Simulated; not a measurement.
Single points with PBE, PAW, spin-restricted, at the geometries given.

Task: Which of them gave these results: gap on the mesh 5.58 eV, pressure -2.3 GPa, largest force 0.09 eV/Å, largest positive Bader charge +0.91 e?
A.
SnPb (420 eV, 9×9×9 mesh on the cell that ran, as a rule the primitive one, cold 0.0567 eV)
Space group F-43m (No. 216). a = 6.637 Å, b = 6.637 Å, c = 6.637 Å, α = 90.00°, β = 90.00°, γ = 90.00°
```tsv
atom	site	symmetry	x	y	z
Pb	4a	-43m	0.0000	0.0000	0.0000
Sn	4d	-43m	0.2500	0.2500	0.7500
```
B.
YAgGe (420 eV, 6×6×8 mesh on the cell that ran, as a rule the primitive one, fermi-dirac 0.0754 eV)
Space group P-62m (No. 189). a = 7.258 Å, b = 7.258 Å, c = 4.259 Å, α = 90.00°, β = 90.00°, γ = 120.00°
```
atom  site  symmetry       x       y       z
  Ge    1a      -62m  0.0000  0.0000  0.0000
   Y    3f       m2m  0.5816  0.0000  0.0000
  Ge    2d      -6..  0.3333  0.6667  0.5000
  Ag    3g       m2m  0.2501  0.0000  0.5000
```
C.
LiCl (420 eV, 6×6×6 mesh on the cell that ran, as a rule the primitive one, fermi-dirac 0.1 eV)
```
Li Cl
1.0
    -0.02991    2.70298    2.71284
     2.63887    0.04430    2.63863
     2.68143    2.67133    0.00174
Li Cl
1 1
Direct
  0.96170 0.01480 0.99282
  0.49028 0.46342 0.55358
```

Result: C. The others gave YAgGe: no gap, -2.4 GPa; SnPb: no gap, 3.8 GPa.

Origins: LiCl, a known structure type with other elements, at an estimated volume; YAgGe, a known structure type with other elements, at an estimated volume; SnPb, a known structure type with other elements, at an estimated volume.

Run times: 3 timed runs behind this (inputs of 2 to 9 atoms) took 15 to 90 s of wall time each, on one thread (processor not recorded). The program was a development build.
